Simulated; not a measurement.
AlGaAsN: clamped-ion elastic tensor

The calculation used DFT PBE, scalar-relativistic, plane waves, PAW. Cutoff 420 eV, 12×12×8 k-points (Γ-centred), Fermi-Dirac smearing of 0.15 eV. No spin polarisation.

The cell, relaxed at this level:
```yaml
crystal:
  lattice:
    - [3.66913, 0.00000, 0.00000]
    - [0.00000, 3.52867, 0.00000]
    - [0.00000, 0.00000, 5.11425]
  atoms:
    - { symbol: Al, position: [0.50000, 0.50000, 0.56315] }
    - { symbol: Ga, position: [0.00000, 0.00000, 0.94186] }
    - { symbol: As, position: [0.00000, 0.50000, 0.25782] }
    - { symbol: N, position: [0.50000, 0.00000, 0.73717] }
```

The cell was built by swapping an element in a database structure (itself possibly hypothetical) and relaxing; it need not be the stable form of this composition. In a metal, frequencies and elastic constants depend on the k mesh and the smearing, soft modes and shear constants most.

(1) Give the clamped-ion elastic constants (GPa, Voigt order xx yy zz yz xz xy, on the axes of the cell above).

(2) And the moduli of a polycrystal (Hill averages)?

## Answers

(1)
```
177.0  35.4  64.4   0.0   0.0   0.0
 35.4 208.7  92.0   0.0   0.0   0.0
 64.4  92.0 141.0   0.0   0.0   0.0
  0.0   0.0   0.0 100.5   0.0   0.0
  0.0   0.0   0.0   0.0  94.2   0.0
  0.0   0.0   0.0   0.0   0.0  44.4
```

(2) B = 100 GPa, G = 64 GPa, E = 158 GPa, ν = 0.24.

Cost: 1 run of about 11 core-minutes, on Oxide Virtual Turin-like Processor (Zen 5) (shared hosts).